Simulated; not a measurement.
The numbers come from plane-wave PAW DFT: PBE, spin-orbit coupling, 420 eV, 6×6×6 Γ-centred k points, fermi-dirac occupations (width 0.1 eV). Nothing was relaxed.

Computed maps in the lattice plane spanned by a (left to right, 4.18 Å, 13 points from zero) and b (bottom to top, 4.18 Å, 13 points from zero), 90° apart, at height 0.500 along c. The fields are smooth PAW ones with compensation charges, not the true ones near nuclei.

Valence density. Digits on a logarithmic scale: 0 up to 0.03 e/Å³, each further digit a factor of 1.6, 9 from 1.3 e/Å³ up:
```
5799986555555
6999997544445
7999998644445
7999998544445
6899997554445
5678875555655
5556555578876
6544455799998
7544445899999
7544446899999
6544445799999
5555555689997
5567765567765
```

Task: The cell is YSi$_{2}$Pd$_{2}$. Which atoms lie within 0.2 Å of this plane, and where (fractions of a and b)?

Result: Pd at (0.75, 0.25), Pd at (0.25, 0.75). The whole cell:
```
Pd Si Y
1.0
     0.00000    4.17929    0.00000
     4.17929    0.00000    0.00000
     2.08965    2.08965   -5.03424
Pd Si Y
2 2 1
Cartesian
  2.0896 4.1793 -2.5171
  4.1793 2.0896 -2.5171
  2.0896 2.0896 -1.1206
  4.1793 4.1793 -3.9136
  0.0000 0.0000 0.0000
```

The state carries no moments; the state need not be the lowest.

Origin: a known structure type with other elements, at an estimated volume, so it need not be a known compound.

Run time: the run behind this (5 atoms in its input) took 3.3 min of wall time on 2 threads (processor not recorded). The program was a development build.
